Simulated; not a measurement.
# Gd vacancy in GdCu

All numbers are calculated (r2SCAN, collinear spin, no spin-orbit coupling; PAW set soft_2, 500 eV, k-mesh 4×4×4), not measured.

The relaxed host crystal (no gap at this level of theory):

```cif
data_structure
_symmetry_space_group_name_H-M 'P 1'
_symmetry_Int_Tables_number 1
_cell_length_a 3.4839
_cell_length_b 3.4839
_cell_length_c 3.4839
_cell_angle_alpha 90.000
_cell_angle_beta 90.000
_cell_angle_gamma 90.000
_cell_volume 42.29
loop_
_atom_site_label
_atom_site_type_symbol
_atom_site_fract_x
_atom_site_fract_y
_atom_site_fract_z
_atom_site_occupancy
Gd1 Gd 0.00000 0.00000 0.00000 1
Cu1 Cu 0.50000 0.50000 0.50000 1
```

Supercell of 16 atoms, rows of the matrix [[-2,0,0],[-1,2,0],[-1,0,-2]] times the cell vectors; Gd vacancy at (0.000, 0.000, 0.000) in fractions of the cell above. Atoms are relaxed at the host's cell. The cell loses 1 of its 8 Gd, so this is a heavily defective crystal.

Nearest atoms to the empty Gd site: in the perfect crystal Cu 3.02 Å, Cu 3.02 Å, Cu 3.02 Å, Cu 3.02 Å, Cu 3.02 Å, Cu 3.02 Å, Cu 3.02 Å, Cu 3.02 Å; relaxed Gd 3.03 Å, Gd 3.03 Å, Gd 3.03 Å, Gd 3.03 Å, Cu 3.29 Å, Cu 3.29 Å, Cu 3.29 Å, Cu 3.29 Å.

| charge | moment of the cell (μB) | gap of the cell on the mesh (eV) |
| --- | --- | --- |
| 0 | 53.30 | 0.00 |

At charge 0 the unpaired electrons sit on atoms with moments (μB): 7 Gd of 7.10 to 7.21.

No formation energy is given, since most atoms moved, so the host may distort by itself.

Caveats: Gd without a U keeps its half-filled shell, but its 4f levels lie too near the Fermi level; open f or d shells may hold a state above the lowest; most atoms moved far, the host may distort by itself; small supercell, so energies and levels can be off by tenths of an eV; the atoms kept the symmetry of the start, so a distorted state could lie lower.

Wall time of the runs, where recorded: r2SCAN cell relaxation (2 atoms), 25 s; r2SCAN single point (16 atoms), 92 s; r2SCAN relaxation (15 atoms), 6.1 min. They ran on 8 threads of Arm Neoverse V1. Launch command: `dft run input.yaml --threads 8 --pin off --max-ram 14336MiB --backend cpu --events-out ev --progress --plain --runs-dir out`. The times give a sense of scale, and aren't a controlled comparison. The machines were shared, so the times are rough. The program was a development build.
